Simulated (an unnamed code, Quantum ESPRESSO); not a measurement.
# Band offsets of the BeTe/GaP(110) superlattice, 5 + 5 layers, a = 5.473 Å, part 4 of 7

Aim: valence and conduction offsets of the BeTe/GaP(110) superlattice, 5 + 5 layers, a = 5.473 Å from the line-up of mean potentials.

Quantum ESPRESSO 7.5; plane-wave DFT, LDA, GBRV ultrasoft pseudopotentials; cross-check by the unnamed code with PAW datasets.

So far. Step 3 (SCF with pw.x of bulk BeTe): The run needed 7 iterations to bring the estimated error under 1e-07 Ry.

## 8. Band structure of bulk GaP

Input file b.bands.in:

```
&control
  prefix = 'b.bands'
  outdir = './out'
  pseudo_dir = './pseudo'
  calculation = 'bands'
/
&system
  ibrav = 0
  nat = 4
  ntyp = 2
  ecutwfc = 40
  ecutrho = 200
  occupations = 'smearing'
  smearing = 'fd'
  degauss = 0.002
  nbnd = 32
/
&electrons
  conv_thr = 1e-07
  mixing_beta = 0.5
  electron_maxstep = 120
/
ATOMIC_SPECIES
  Ga  69.7230  ga_lda_v1.4.uspp.F.UPF
  P   30.9738  p_lda_v1.5.uspp.F.UPF
CELL_PARAMETERS angstrom
  5.47300000000000 0.00000000000000 0.00000000000000
  0.00000000000000 3.86999541343397 0.00000000000000
  0.00000000000000 0.00000000000000 3.86999541343397
ATOMIC_POSITIONS crystal
  Ga  0.000000000000 0.000000000000 0.000000000000
  P   0.250000000000 0.500000000000 0.000000000000
  Ga  0.500000000000 0.500000000000 0.500000000000
  P   0.750000000000 0.000000000000 0.500000000000
K_POINTS crystal_b
6
  0.0000000000 0.0000000000 0.0000000000 20
  1.0000000000 0.0000000000 0.0000000000 1
  0.0000000000 0.0000000000 0.0000000000 20
  0.5000000000 0.0000000000 0.5000000000 1
  0.0000000000 0.0000000000 0.0000000000 20
  0.0000000000 0.5000000000 0.5000000000 1
```

On the command line:

```
$ cp -r out/b.save out/b.bands.save
$ cp out/b.xml out/b.bands.xml
$ OMP_NUM_THREADS=1 mpirun -n 4 pw.x -nk 4 -in b.bands.in > b.bands.out
```

Log:

```text
[banner, memory and clock lines left out]
Program PWSCF v.7.5 starts

          URL

     Atomic positions and unit cell read from directory:
     ./out/b.bands.save/

     Found identity + ( -0.5000 -0.5000 -0.5000) symmetry
     This is a supercell, fractional translations are disabled
     Message from routine setup:
     using ibrav=0 with symmetry is DISCOURAGED, use correct ibrav instead

     G-vector sticks info

     bravais-lattice index     =            0
     lattice parameter (alat)  =      10.3425  a.u.
     unit-cell volume          =     553.1500 (a.u.)^3
     number of atoms/cell      =            4
     number of atomic types    =            2
     number of electrons       =        48.00
     number of Kohn-Sham states=           32
     kinetic-energy cutoff     =      40.0000  Ry
     charge density cutoff     =     200.0000  Ry
     Exchange-correlation=  SLA  PZ   NOGX NOGC
                           (   1   1   0   0   0   0   0)

     celldm(1)=  10.342471  celldm(2)=   0.000000  celldm(3)=   0.000000
     celldm(4)=   0.000000  celldm(5)=   0.000000  celldm(6)=   0.000000

     crystal axes: (cart. coord. in units of alat)
               a(1) = (   1.000000   0.000000   0.000000 )
               a(2) = (   0.000000   0.707107   0.000000 )
               a(3) = (   0.000000   0.000000   0.707107 )

     reciprocal axes: (cart. coord. in units 2 pi/alat)
               b(1) = (  1.000000  0.000000  0.000000 )
               b(2) = (  0.000000  1.414214  0.000000 )
               b(3) = (  0.000000  0.000000  1.414214 )

     PseudoPot. # 1 for Ga read from file:
     ./pseudo/ga_lda_v1.4.uspp.F.UPF
     Pseudo is Ultrasoft + core correction, Zval = 19.0
     Generated by new atomic code, or converted to UPF format
     Using radial grid of  871 points,  6 beta functions with:
                l(1) =   0
                l(2) =   0
                l(3) =   1
                l(4) =   1
                l(5) =   2
                l(6) =   2
     Q(r) pseudized with  8 coefficients,  rinner =    1.250   1.250   1.250
                                                       1.250   1.250

     PseudoPot. # 2 for P  read from file:
     ./pseudo/p_lda_v1.5.uspp.F.UPF
     Pseudo is Ultrasoft + core correction, Zval =  5.0
     Generated by new atomic code, or converted to UPF format
     Using radial grid of  903 points,  6 beta functions with:
                l(1) =   0
                l(2) =   0
                l(3) =   1
                l(4) =   1
                l(5) =   2
                l(6) =   2
     Q(r) pseudized with  8 coefficients,  rinner =    1.300   1.300   1.300
                                                       1.300   1.300

     atomic species   valence    mass     pseudopotential
     Ga               19.00    69.72300     Ga( 1.00)
     P                 5.00    30.97380     P ( 1.00)

      8 Sym. Ops. (no inversion) found

   Cartesian axes

     site n.     atom                  positions (alat units)
         1        Ga     tau(   1) = (   0.0000000   0.0000000   0.0000000  )
         2        P      tau(   2) = (   0.2500000   0.3535534   0.0000000  )
         3        Ga     tau(   3) = (   0.5000000   0.3535534   0.3535534  )
         4        P      tau(   4) = (   0.7500000   0.0000000   0.3535534  )

     number of k points=    63  Fermi-Dirac smearing, width (Ry)=  0.0020
                       cart. coord. in units 2pi/alat
        k(    1) = (   0.0000000   0.0000000   0.0000000), wk =   0.0317460
        k(    2) = (   0.0500000   0.0000000   0.0000000), wk =   0.0317460
        k(    3) = (   0.1000000   0.0000000   0.0000000), wk =   0.0317460
        k(    4) = (   0.1500000   0.0000000   0.0000000), wk =   0.0317460
        k(    5) = (   0.2000000   0.0000000   0.0000000), wk =   0.0317460
        k(    6) = (   0.2500000   0.0000000   0.0000000), wk =   0.0317460
        k(    7) = (   0.3000000   0.0000000   0.0000000), wk =   0.0317460
        k(    8) = (   0.3500000   0.0000000   0.0000000), wk =   0.0317460
        k(    9) = (   0.4000000   0.0000000   0.0000000), wk =   0.0317460
        k(   10) = (   0.4500000   0.0000000   0.0000000), wk =   0.0317460
        k(   11) = (   0.5000000   0.0000000   0.0000000), wk =   0.0317460
        k(   12) = (   0.5500000   0.0000000   0.0000000), wk =   0.0317460
        k(   13) = (   0.6000000   0.0000000   0.0000000), wk =   0.0317460
        k(   14) = (   0.6500000   0.0000000   0.0000000), wk =   0.0317460
        k(   15) = (   0.7000000   0.0000000   0.0000000), wk =   0.0317460
        k(   16) = (   0.7500000   0.0000000   0.0000000), wk =   0.0317460
        k(   17) = (   0.8000000   0.0000000   0.0000000), wk =   0.0317460
        k(   18) = (   0.8500000   0.0000000   0.0000000), wk =   0.0317460
        k(   19) = (   0.9000000   0.0000000   0.0000000), wk =   0.0317460
        k(   20) = (   0.9500000   0.0000000   0.0000000), wk =   0.0317460
        k(   21) = (   1.0000000   0.0000000   0.0000000), wk =   0.0317460
        k(   22) = (   0.0000000   0.0000000   0.0000000), wk =   0.0317460
        k(   23) = (   0.0250000   0.0000000   0.0353553), wk =   0.0317460
        k(   24) = (   0.0500000   0.0000000   0.0707107), wk =   0.0317460
        k(   25) = (   0.0750000   0.0000000   0.1060660), wk =   0.0317460
        k(   26) = (   0.1000000   0.0000000   0.1414214), wk =   0.0317460
        k(   27) = (   0.1250000   0.0000000   0.1767767), wk =   0.0317460
        k(   28) = (   0.1500000   0.0000000   0.2121320), wk =   0.0317460
        k(   29) = (   0.1750000   0.0000000   0.2474874), wk =   0.0317460
        k(   30) = (   0.2000000   0.0000000   0.2828427), wk =   0.0317460
        k(   31) = (   0.2250000   0.0000000   0.3181981), wk =   0.0317460
        k(   32) = (   0.2500000   0.0000000   0.3535534), wk =   0.0317460
        k(   33) = (   0.2750000   0.0000000   0.3889087), wk =   0.0317460
        k(   34) = (   0.3000000   0.0000000   0.4242641), wk =   0.0317460
        k(   35) = (   0.3250000   0.0000000   0.4596194), wk =   0.0317460
        k(   36) = (   0.3500000   0.0000000   0.4949747), wk =   0.0317460
        k(   37) = (   0.3750000   0.0000000   0.5303301), wk =   0.0317460
        k(   38) = (   0.4000000   0.0000000   0.5656854), wk =   0.0317460
        k(   39) = (   0.4250000   0.0000000   0.6010408), wk =   0.0317460
        k(   40) = (   0.4500000   0.0000000   0.6363961), wk =   0.0317460
        k(   41) = (   0.4750000   0.0000000   0.6717514), wk =   0.0317460
        k(   42) = (   0.5000000   0.0000000   0.7071068), wk =   0.0317460
        k(   43) = (   0.0000000   0.0000000   0.0000000), wk =   0.0317460
[...]
8.7804   8.8394  11.9212  11.9488  11.9489  11.9739  15.3354  15.3632

          k = 0.5000 0.0000 0.7071 (  2340 PWs)   bands (ev):

   -86.3583 -86.3583 -86.3582 -86.3582 -86.3580 -86.3580  -7.3461  -7.3461
    -7.2464  -7.2464  -7.2464  -7.2463  -7.1665  -7.1664  -7.1663  -7.1663
    -3.0662  -3.0662   0.6690   0.6690   6.2049   6.2049   6.2051   6.2051
     8.7752   8.7752  11.9453  11.9453  11.9454  11.9454  15.3386  15.3386

          k = 0.0000 0.0000 0.0000 (  2405 PWs)   bands (ev):

   -86.3593 -86.3592 -86.3592 -86.3582 -86.3582 -86.3579  -7.3811  -7.2705
    -7.2705  -7.2704  -7.2080  -7.2074  -7.2074  -7.1736  -7.1734  -7.1524
    -5.1166  -2.1618   0.5187   4.6514   4.6514   7.3164   7.3167   7.3167
     8.8167   8.8396   9.0036  11.1073  11.1073  11.1073  15.7429  17.0308

          k = 0.0000 0.0354 0.0354 (  2403 PWs)   bands (ev):

   -86.3593 -86.3591 -86.3590 -86.3583 -86.3582 -86.3580  -7.3807  -7.2714
    -7.2701  -7.2700  -7.2089  -7.2080  -7.2063  -7.1736  -7.1734  -7.1526
    -5.1058  -2.1597   0.5230   4.6247   4.6282   7.1911   7.2835   7.2838
     8.8909   8.9386   9.0554  11.0735  11.1517  11.1517  15.8019  16.9088

          k = 0.0000 0.0707 0.0707 (  2387 PWs)   bands (ev):

   -86.3590 -86.3589 -86.3586 -86.3585 -86.3583 -86.3580  -7.3796  -7.2741
    -7.2689  -7.2688  -7.2099  -7.2097  -7.2046  -7.1740  -7.1730  -7.1533
    -5.0735  -2.1534   0.5356   4.5495   4.5630   6.8926   7.1898   7.1901
     9.0408   9.2063   9.2241  10.9785  11.2803  11.2803  15.9719  16.5971

          k = 0.0000 0.1061 0.1061 (  2377 PWs)   bands (ev):

   -86.3589 -86.3587 -86.3585 -86.3584 -86.3583 -86.3580  -7.3777  -7.2785
    -7.2671  -7.2670  -7.2124  -7.2106  -7.2026  -7.1748  -7.1723  -7.1543
    -5.0199  -2.1436   0.5557   4.4379   4.4669   6.5193   7.0470   7.0473
     9.2778   9.4444   9.5669  10.8402  11.4809  11.4809  16.1373  16.2912

          k = 0.0000 0.1414 0.1414 (  2381 PWs)   bands (ev):

   -86.3589 -86.3587 -86.3585 -86.3585 -86.3583 -86.3581  -7.3752  -7.2843
    -7.2646  -7.2645  -7.2159  -7.2112  -7.2003  -7.1759  -7.1715  -7.1557
    -4.9453  -2.1312   0.5818   4.3051   4.3538   6.1152   6.8696   6.8699
     9.5881   9.7546   9.8993  10.6908  11.7391  11.7391  15.7330  16.1532

          k = 0.0000 0.1768 0.1768 (  2371 PWs)   bands (ev):

   -86.3588 -86.3587 -86.3584 -86.3583 -86.3583 -86.3580  -7.3723  -7.2912
    -7.2616  -7.2614  -7.2198  -7.2116  -7.1978  -7.1773  -7.1704  -7.1574
    -4.8501  -2.1172   0.6118   4.1659   4.2369   5.6977   6.6707   6.6710
     9.9574  10.1154  10.1221  10.6202  12.0416  12.0417  15.3204  15.6137

          k = 0.0000 0.2121 0.2121 (  2369 PWs)   bands (ev):

   -86.3587 -86.3586 -86.3584 -86.3583 -86.3582 -86.3581  -7.3693  -7.2990
    -7.2579  -7.2578  -7.2239  -7.2119  -7.1953  -7.1791  -7.1691  -7.1593
    -4.7350  -2.1032   0.6431   4.0335   4.1274   5.2746   6.4608   6.4611
    10.0714  10.3725  10.5328  10.7550  12.3778  12.3778  14.9714  15.0614

          k = 0.0000 0.2475 0.2475 (  2369 PWs)   bands (ev):

   -86.3587 -86.3586 -86.3584 -86.3583 -86.3582 -86.3581  -7.3664  -7.3073
    -7.2538  -7.2537  -7.2278  -7.2122  -7.1928  -7.1812  -7.1677  -7.1613
    -4.6005  -2.0903   0.6725   3.9186   4.0339   4.8497   6.2480   6.2482
     9.9049  10.8195  10.9324  10.9722  12.7395  12.7396  14.5114  14.5159

          k = 0.0000 0.2828 0.2828 (  2367 PWs)   bands (ev):

   -86.3587 -86.3585 -86.3583 -86.3583 -86.3582 -86.3582  -7.3640  -7.3160
    -7.2493  -7.2492  -7.2309  -7.2123  -7.1907  -7.1836  -7.1662  -7.1631
    -4.4474  -2.0801   0.6968   3.8299   3.9628   4.4251   6.0380   6.0382
     9.7185  11.0228  11.2777  11.4192  13.1209  13.1209  13.9498  13.9853

          k = 0.0000 0.3182 0.3182 (  2366 PWs)   bands (ev):

   -86.3587 -86.3585 -86.3583 -86.3583 -86.3582 -86.3582  -7.3624  -7.3247
    -7.2446  -7.2445  -7.2330  -7.2124  -7.1891  -7.1862  -7.1646  -7.1644
    -4.2766  -2.0734   0.7128   3.7739   3.9184   4.0025   5.8352   5.8355
     9.5366  10.9936  11.6955  11.8229  13.4669  13.5175  13.5176  13.5342

          k = 0.0000 0.3536 0.3536 (  2374 PWs)   bands (ev):

   -86.3588 -86.3586 -86.3584 -86.3583 -86.3583 -86.3582  -7.3619  -7.3332
    -7.2397  -7.2396  -7.2338  -7.2124  -7.1890  -7.1885  -7.1649  -7.1630
    -4.0891  -2.0711   0.7184   3.5834   3.7548   3.9034   5.6429   5.6432
     9.3677  10.8589  11.9014  12.0197  13.2391  13.3216  13.9262  13.9263

          k = 0.0000 0.3889 0.3889 (  2358 PWs)   bands (ev):

   -86.3586 -86.3584 -86.3583 -86.3583 -86.3582 -86.3582  -7.3624  -7.3414
    -7.2348  -7.2347  -7.2330  -7.2124  -7.1917  -7.1891  -7.1644  -7.1613
    -3.8864  -2.0734   0.7128   3.1694   3.7739   3.9185   5.4637   5.4639
     9.2160  10.6547  11.6956  11.8228  13.4668  13.5342  14.3445  14.3446

          k = 0.0000 0.4243 0.4243 (  2366 PWs)   bands (ev):

   -86.3586 -86.3584 -86.3584 -86.3584 -86.3582 -86.3581  -7.3641  -7.3491
    -7.2309  -7.2299  -7.2298  -7.2123  -7.1946  -7.1906  -7.1631  -7.1597
    -3.6701  -2.0801   0.6968   2.7626   3.8298   3.9628   5.2994   5.2996
     9.0844  10.4161  11.2778  11.4192  13.9497  13.9854  14.7704  14.7705

          k = 0.0000 0.4596 0.4596 (  2360 PWs)   bands (ev):

   -86.3586 -86.3585 -86.3583 -86.3583 -86.3582 -86.3581  -7.3665  -7.3562
    -7.2277  -7.2253  -7.2251  -7.2122  -7.1973  -7.1928  -7.1614  -7.1582
    -3.4428  -2.0904   0.6726   2.3657   3.9185   4.0339   5.1515   5.1517
     8.9746  10.1680  10.8196  10.9722  14.5115  14.5158  15.2019  15.2020

          k = 0.0000 0.4950 0.4950 (  2368 PWs)   bands (ev):

   -86.3586 -86.3585 -86.3584 -86.3584 -86.3583 -86.3581  -7.3694  -7.3626
    -7.2239  -7.2210  -7.2208  -7.2119  -7.1999  -7.1952  -7.1594  -7.1568
    -3.2077  -2.1032   0.6432   1.9824   4.0333   4.1274   5.0212   5.0215
     8.8880   9.9261  10.3726  10.5328  15.0615  15.1118  15.6366  15.6367

          k = 0.0000 0.5303 0.5303 (  2366 PWs)   bands (ev):

   -86.3587 -86.3586 -86.3585 -86.3583 -86.3582 -86.3579  -7.3724  -7.3681
    -7.2197  -7.2171  -7.2170  -7.2116  -7.2022  -7.1978  -7.1575  -7.1556
    -2.9697  -2.1173   0.6119   1.6180   4.1658   4.2369   4.9096   4.9098
     8.8255   9.7000   9.9575  10.1221  15.6138  15.7130  16.0709  16.0710

          k = 0.0000 0.5657 0.5657 (  2368 PWs)   bands (ev):

   -86.3587 -86.3586 -86.3585 -86.3583 -86.3582 -86.3579  -7.3753  -7.3728
    -7.2158  -7.2138  -7.2137  -7.2112  -7.2042  -7.2002  -7.1558  -7.1545
    -2.7363  -2.1312   0.5819   1.2804   4.3049   4.3538   4.8172   4.8175
     8.7879   9.4958   9.5882   9.7546  16.1533  16.2971  16.4987  16.4988

          k = 0.0000 0.6010 0.6010 (  2364 PWs)   bands (ev):

   -86.3587 -86.3585 -86.3585 -86.3584 -86.3582 -86.3579  -7.3778  -7.3765
    -7.2123  -7.2111  -7.2110  -7.2106  -7.2058  -7.2025  -7.1544  -7.1537
    -2.5190  -2.1437   0.5559   0.9815   4.4377   4.4669   4.7449   4.7451
     8.7752   9.2780   9.3173   9.4444  16.6633  16.8327  16.9082  16.9083

          k = 0.0000 0.6364 0.6364 (  2346 PWs)   bands (ev):

   -86.3585 -86.3585 -86.3583 -86.3582 -86.3581 -86.3578  -7.3797  -7.3790
    -7.2098  -7.2096  -7.2091  -7.2090  -7.2070  -7.2045  -7.1534  -7.1530
    -2.3350  -2.1535   0.5358   0.7390   4.5493   4.5630   4.6929   4.6931
     8.7866   9.0409   9.1679   9.2063  17.1214  17.2724  17.2752  17.2752

          k = 0.0000 0.6718 0.6718 (  2330 PWs)   bands (ev):

   -86.3584 -86.3583 -86.3583 -86.3582 -86.3578 -86.3578  -7.3808  -7.3807
    -7.2089  -7.2079  -7.2078  -7.2077  -7.2076  -7.2062  -7.1527  -7.1526
    -2.2079  -2.1597   0.5231   0.5766   4.6245   4.6282   4.6616   4.6618
     8.8168   8.8911   9.0544   9.0555  17.4886  17.5508  17.5509  17.5599

          k = 0.0000 0.7071 0.7071 (  2324 PWs)   bands (ev):

   -86.3583 -86.3583 -86.3582 -86.3582 -86.3578 -86.3578  -7.3812  -7.3812
    -7.2079  -7.2079  -7.2074  -7.2074  -7.2074  -7.2073  -7.1525  -7.1525
    -2.1619  -2.1619   0.5188   0.5189   4.6511   4.6511   4.6514   4.6514
     8.8397   8.8397   9.0036   9.0036  17.6584  17.6584  17.6584  17.6584

     XML data file, pseudopotentials, collected wavefunctions

```

Read from the output:

```
valence top, on the run's zero       : 7.317 eV
conduction bottom, on the run's zero : 8.775 eV
gap by band count                    : 1.458 eV
```

Band numbers count within the set of bands kept for display; the cell holds two formula units, so the X point along 001 folds onto the zone centre. Electronic bands along the path, in eV, zero at the Fermi level, which the smearing puts inside the gap; v1 is the highest filled band, c1 the lowest empty one:

| point | v4 | v3 | v2 | v1 | c1 | c2 | c3 | c4 |
| --- | --- | --- | --- | --- | --- | --- | --- | --- |
| L | -1.92 | -1.92 | -1.92 | -1.92 | 0.65 | 0.65 | 3.82 | 3.82 |
| halfway | -4.05 | -2.83 | -1.47 | -1.47 | 1.13 | 1.51 | 3.83 | 3.83 |
| Γ | -3.48 | -0.81 | -0.81 | -0.81 | 0.69 | 0.71 | 0.88 | 2.98 |
| halfway | -4.37 | -4.22 | -2.49 | -2.48 | 1.24 | 2.73 | 3.77 | 3.89 |
| X | -3.48 | -3.48 | -3.48 | -3.48 | 0.71 | 0.71 | 0.88 | 0.88 |

## 9. Electrostatic potential of bulk GaP

Input file b.pot.in:

```
&inputpp
  prefix = 'b'
  outdir = './out'
  filplot = 'b.pot.dat'
  plot_num = 11
/
```

On the command line:

```
$ OMP_NUM_THREADS=1 mpirun -n 4 pp.x -in b.pot.in > b.pot.out
```

## 10. Macroscopic average of bulk GaP

Input file b.avg.in:

```
1
b.pot.dat
1.0
40
3
7.3132314349
```

On the command line:

```
$ OMP_NUM_THREADS=1 average.x < b.avg.in > b.avg.out
```

This step gave:

* average.x's running mean over the crystal, on the run's own zero: 2.954 eV
* mean potential by an exact Fourier window over the crystal, on the run's own zero: 2.954 eV

(Part 4 of 7 ends here.)

[Logs are printed without paths, hosts, clocks, repeated set-up lines and the standing remarks that a program may print on its own settings, such as how far it seeks lower states.]

[Hosts, paths, dates, database ids (printed as entryN), source tags and the programs' standing remarks are cut or masked in the printed files.]

[Maps of the electrostatic potential energy from the unnamed code leave out the sawtooth potential of an applied field or a dipole correction, so their vacuum need not be flat; planar profiles and work functions include it.]
